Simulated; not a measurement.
The calculation used an electronic-structure code, DFT PBE, scalar-relativistic, plane waves, PAW. Several structures of Sc4Mo were relaxed, and the powder pattern of one of them was computed from 10° to 70° in 2θ (λ = 1.5406 Å; lines under 1 % are left out).

Cu Kα1 powder pattern (kinematic, no thermal factors).
```csv
2θ (°),relative intensity
19.73,81
28.05,12
34.53,39
40.08,100
45.05,18
49.63,3
53.91,21
57.97,16
61.86,10
65.61,3
69.26,5
```

Question: Which structure gives it?
A.

```cif
data_structure
_symmetry_space_group_name_H-M 'Pm-3m'
_symmetry_Int_Tables_number 221
_cell_length_a 5.0451
_cell_length_b 5.0451
_cell_length_c 5.0451
_cell_angle_alpha 90.000
_cell_angle_beta 90.000
_cell_angle_gamma 90.000
_cell_volume 128.42
loop_
_atom_site_label
_atom_site_type_symbol
_atom_site_symmetry_multiplicity
_atom_site_Wyckoff_symbol
_atom_site_fract_x
_atom_site_fract_y
_atom_site_fract_z
_atom_site_occupancy
Sc1 Sc 3 d 0.50000 0.00000 0.00000 1
Sc2 Sc 1 b 0.50000 0.50000 0.50000 1
Mo1 Mo 1 a 0.00000 0.00000 0.00000 1
```

B.

```cif
data_structure
_symmetry_space_group_name_H-M 'Im-3m'
_symmetry_Int_Tables_number 229
_cell_length_a 6.3581
_cell_length_b 6.3581
_cell_length_c 6.3581
_cell_angle_alpha 90.000
_cell_angle_beta 90.000
_cell_angle_gamma 90.000
_cell_volume 257.03
loop_
_atom_site_label
_atom_site_type_symbol
_atom_site_symmetry_multiplicity
_atom_site_Wyckoff_symbol
_atom_site_fract_x
_atom_site_fract_y
_atom_site_fract_z
_atom_site_occupancy
Sc1 Sc 8 c 0.25000 0.25000 0.25000 1
Mo1 Mo 2 a 0.00000 0.00000 0.00000 1
```

C.

```cif
data_structure
_symmetry_space_group_name_H-M 'P-3m1'
_symmetry_Int_Tables_number 164
_cell_length_a 3.2248
_cell_length_b 3.2248
_cell_length_c 12.4089
_cell_angle_alpha 90.000
_cell_angle_beta 90.000
_cell_angle_gamma 120.000
_cell_volume 111.76
loop_
_atom_site_label
_atom_site_type_symbol
_atom_site_symmetry_multiplicity
_atom_site_Wyckoff_symbol
_atom_site_fract_x
_atom_site_fract_y
_atom_site_fract_z
_atom_site_occupancy
Sc1 Sc 2 d 0.33333 0.66667 0.83066 1
Sc2 Sc 2 d 0.33333 0.66667 0.39622 1
Mo1 Mo 1 a 0.00000 0.00000 0.00000 1
```

Answer: B. Its strongest line, at 2θ = 40.08°, has d = λ/(2 sin θ) = 2.248 Å and is the (2 2 0) reflection of the conventional Im-3m cell with a = 6.358 Å. The others have their strongest lines at 35.6° (A); 35.2° (C).

The cells needn't be stable.
